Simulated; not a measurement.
input.yaml

```yaml
crystal:
  lattice:
    - [4.6743874348, 0.0, 0.0]
    - [-2.3371937174, 4.0481382657, 0.0]
    - [0.0, 0.0, 2.6222879884]
  atoms:
    - { symbol: Ge, position: [1.0, 0.0, 0.0] }
    - { symbol: Ge, position: [0.3333333333, 0.6666666667, 0.5] }
    - { symbol: Ge, position: [0.6666666667, 0.3333333333, 0.5] }
hamiltonian:
  xc: r2scan
  pseudopotentials:
    kind: paw
    paw:
      Ge: "pseudopotentials/Ge.paw"
basis:
  ecutwfc: 500
  fft_grid_basis: typed
kpoints:
  mp_grid: { grid: [9, 9, 13], shift: [0, 0, 0] }
magnetization:
  spin_polarized: false
scf:
  occupations: { method: fermi_dirac, width: 0.1 }
  lower_state_search: "off"
output:
  stress: true
  write_density: true
  write_potential: true
  elf: true
  volumetric_format: npy
```

Output

```
Engine: dft, x86_64-unknown-linux-gnu
Pseudopotentials: kind: paw
Pseudopotential: Ge, paw, valence charge 14, recommended cutoff 500 eV (meta_gga) 
Functional definition: r2SCAN
  parameter k0 = 0.174
  parameter k1 = 0.065
  parameter a1 = 4.9479
  exchange = r2scan_x(k0 = k0, k1 = k1, a1 = a1)
  correlation = r2scan_c
Crystal: 3 atoms, lattice volume = 49.620 Å³
Basis set: ecut = 500 eV, 1287 PW (Γ), exchange–correlation on 144×144×80 points (64 copies of the dense FFT grid, shifted against one another)
Bands: 26, of which v1, the nominal top of the filled ones, is band 21 counted from 1 (20 counted from 0)
Symmetry: 24 space group operations
Space group: P6/mmm (ITA 191), of the structure as read, at distance tolerance 3.7e-5 Å
k-points: 84 of 1053
Non-local potential: Ge, projectors of the file, l = 0: 2, l = 1: 2, l = 2: 3, l = 3: 1
PAW form: soft (Blöchl's): semilocal exchange-correlation on the pseudo side does not see the compensation charge
PAW frozen core: Ge, regenerated for the run's functional (the file was generated under x = pbe(κ = 0.804, μ = 0.2195149727645171), c = pbe(β = 0.06672455060314922))
PAW one-centre angular grid: Ge, 590 points (default); XC on 160 Gauss nodes
Initial density: superposition of atomic densities (neutral atoms: chi_scale 0, normalization atom), corrected by the library's trained network
Initial wavefunctions: pseudopotential atomic-orbital guess
Functional: x = r2scan, c = r2scan; τ floored in thin density (d = 2e-4 eV/Å³)
SCF iter   1: F=-12906.806326 eV  HF=-12906.784508 eV  |F-HF|=2.18e-2  |Δ(HF+E_count)|=         —  Δρ=7.96e-3  dr2=9.77e-3  dr2_τ=3.51e-3  ethr=1.77e-3  ⟨swp⟩=5.3  Hψ=8683  notcnv=0
SCF iter   2: F=-12906.825115 eV  HF=-12906.823678 eV  |F-HF|=1.44e-3  |Δ(HF+E_count)|=   3.92e-2  Δρ=2.66e-3  dr2=1.51e-3  dr2_τ=3.67e-5  ethr=2.33e-5  ⟨swp⟩=2.0  Hψ=5367  notcnv=0  defer=9
SCF iter   3: F=-12906.825444 eV  HF=-12906.824939 eV  |F-HF|=5.05e-4  |Δ(HF+E_count)|=   1.26e-3  Δρ=1.58e-3  dr2=5.12e-4  dr2_τ=7.67e-6  ethr=3.60e-6  ⟨swp⟩=2.1  Hψ=3148  notcnv=0  defer=9
SCF iter   4: F=-12906.825557 eV  HF=-12906.825566 eV  |F-HF|=8.81e-6  |Δ(HF+E_count)|=   6.27e-4  Δρ=1.02e-4  dr2=1.24e-5  dr2_τ=1.21e-7  ethr=1.22e-6  ⟨swp⟩=2.0  Hψ=3054  notcnv=0  defer=9
SCF iter   5: F=-12906.825559 eV  HF=-12906.825564 eV  |F-HF|=5.19e-6  |Δ(HF+E_count)|=   2.05e-6  Δρ=6.73e-5  dr2=6.28e-6  dr2_τ=3.17e-8  ethr=2.96e-8  ⟨swp⟩=2.0  Hψ=3999  notcnv=0  defer=9
SCF iter   6: F=-12906.825563 eV  HF=-12906.825563 eV  |F-HF|=1.19e-7  |Δ(HF+E_count)|=   1.40e-6  Δρ=2.19e-5  dr2=4.40e-7  dr2_τ=1.18e-9  ethr=1.49e-8  ⟨swp⟩=3.0  Hψ=4091  notcnv=0  defer=9
SCF iter   7: F=-12906.825563 eV  HF=-12906.825563 eV  |F-HF|=2.15e-8  |Δ(HF+E_count)|=   6.14e-8  Δρ=6.84e-6  dr2=2.80e-8  dr2_τ=1.57e-10  ethr=2.38e-10  ⟨swp⟩=8.9  Hψ=14819  notcnv=0
SCF 1 converged in 7 iterations: F = -12906.825563 eV  dr2 = 2.80e-8
SCF converged after 7 iterations
Free energy (F): -12906.825563 eV
Harris-Foulkes:  -12906.825563 eV  (|F-HF|=2.15e-8)
Internal energy: -12906.785763 eV  (E = F + TS)
E sigma→0 (E₀):  -12906.805663 eV
Entropy (-TS):   -0.039800 eV (-13.267 meV/atom)
Fermi energy:    13.233266 eV
--- Per-component energies (eV) ---
  E_band       = -286.185666
  E_kinetic    = 335.875368
  E_local      = -6080.856917  (includes V_loc(G=0)·N_el)
  E_nonlocal   = 1252.387762
  E_hartree    = 2680.944063
  E_xc         = -209.831630
  E_vxc        = -208.298374  (∫ρ·V_xc dr)
  E_paw        = -6093.111397  (= ΣΔE_a)
  E_vpaw       = -959.391048  (= ΣTr[D̂ρ^β])
  E_aug_tail   = 0.000050  (compensation charges beyond the density's cutoff)
  E_vtau       = 12.208558  (kinetic-family band-sum trace: ∫τ·v_τ [+ j·A + Jᵃ·Aᵃ] dr)
  E_ewald      = -4788.935765
  E_core_change = -3.257297  (= ΣΔE_core)
  E_smearing   = -0.039800  (= −TS)
  E_closure    = 0.000000  (closes the sum)
  Σ components = -12906.825563   (vs F -12906.825563, Δ=0.00e0)
--- Stress (GPa, compression-positive) ---
        9.242424      -0.000000       0.000000
       -0.000000       9.242424       0.000000
        0.000000       0.000000      17.622923
  P = ⅓ Tr σ = 12.0359 GPa (120.359 kbar)
--- Band table (eV; the first three rows and the last of 84) ---
  k-point 0: bands = ["-12.6720", "-12.5441", "-12.5441", "-12.4691", "-12.4578", "-12.4578", "-12.3878", "-12.3272", "-12.3272", "-12.2658", "-12.2658", "-12.2309", "-12.2309", "-12.1812", "-12.1812", "-1.9961", "5.8982", "6.1377", "8.9394", "8.9394", "8.9703", "8.9703", "19.7321", "23.3129", "23.3129", "23.7347"]
  k-point 1: bands = ["-12.6551", "-12.5441", "-12.5441", "-12.4659", "-12.4659", "-12.4535", "-12.3704", "-12.3266", "-12.3266", "-12.2635", "-12.2635", "-12.2369", "-12.2369", "-12.1870", "-12.1870", "-1.8592", "6.0199", "6.2656", "9.0706", "9.0706", "9.1138", "9.1138", "17.8307", "23.2948", "23.2948", "24.4499"]
  k-point 2: bands = ["-12.6085", "-12.5445", "-12.5445", "-12.4876", "-12.4876", "-12.4103", "-12.3249", "-12.3249", "-12.3220", "-12.2580", "-12.2580", "-12.2534", "-12.2534", "-12.2029", "-12.2029", "-1.4479", "6.3833", "6.6515", "9.4590", "9.4590", "9.5423", "9.5423", "14.9547", "21.9079", "22.2011", "22.9922"]
  k-point 83: bands = ["-12.5743", "-12.5743", "-12.5309", "-12.5309", "-12.4219", "-12.3778", "-12.3261", "-12.3171", "-12.3171", "-12.3003", "-12.3003", "-12.2742", "-12.1823", "-12.1186", "-12.1186", "5.9229", "5.9229", "6.1211", "7.9189", "8.4819", "8.4819", "14.7386", "15.9595", "15.9595", "17.5855", "17.5855"]
```

Command:

```sh
dft run input.yaml --threads 1 --pin off --max-ram 3584MiB --backend cpu --events-out ev --progress --plain --runs-dir out
```

On 1 thread of Intel(R) Xeon(R) Platinum 8259CL CPU @ 2.50GHz (Skylake/Cascade Lake) (shared host) this took about 24 s of wall time and 24 s of CPU time.
